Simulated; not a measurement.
The elements of this relaxed trial crystal are hidden behind letters.

```
lattice vectors (Å)
   5.4854    0.0000    0.0000
  -2.7427    4.7505    0.0000
   0.0000    0.0000    4.8511
fractional positions
X 0.3368 0.1684 0.7500
X 0.8316 0.1684 0.7500
X 0.8316 0.6632 0.7500
X 0.6632 0.8316 0.2500
X 0.1684 0.8316 0.2500
X 0.1684 0.3368 0.2500
Z 0.6667 0.3333 0.2500
Z 0.3333 0.6667 0.7500
```

Theory: DFT PBE, scalar-relativistic, plane waves, PAW. Cutoff 420 eV, Γ-centred 12×12×8 mesh (8-atom cell), Gaussian smearing of 0.10 eV, no spin polarisation.

```
Space group                                : P6_3/mmc (No. 194)
Conventional cell                          : a = 5.485 Å, c = 4.851 Å
Volume per atom                            : 15.80 Å³
Density                                    : 10.33 g/cm³
Formation energy                           : +0.29 eV/atom
Gap on the 12×12×8 mesh of the 8-atom cell : 0 eV (a metal)
```

Energies are uncorrected and count from the elements' standard states at the same level.

Question: X is a p-block element of period 4 and Z is a d-block element of period 6. Which elements are they?

Answer: X = Ga, Z = W, so the formula is Ga3W, here in the Ni3Sn (D0_19) type. Density times volume gives a mean mass of 10.33 × 15.80/1.6605 = 98.3 u per atom, and this set has 98.3 u. Around Ga lie 8 Ga at 2.71–2.91 Å and 4 W at 2.74–2.89 Å; around W lie 12 Ga at 2.74–2.89 Å. Other sets within the hints have nearly the same mass, so mass alone doesn't settle it; this one was computed.

These runs have no spin–orbit coupling, which can matter for W. A structure relaxed within its symmetry needn't be a true minimum. Another cell of Ga3W relaxed alike, in P2_1/m, lies 119 meV/atom lower, so this cell isn't the stable form at this level.

Wall time of the runs with 8 atoms in the input, where recorded: PBE single point, 3 s; PBE cell relaxation (4 runs), 11 s to 5.8 min each. They ran on one thread of Intel Xeon 6975P-C (Granite Rapids). Launch command: `dft run input.yaml --threads 1 --pin off --max-ram 2560MiB --backend cpu --events-out ev --progress --plain --runs-dir out`. The times give a sense of scale, and aren't a controlled comparison. The hosts were shared, and the program was a development build.
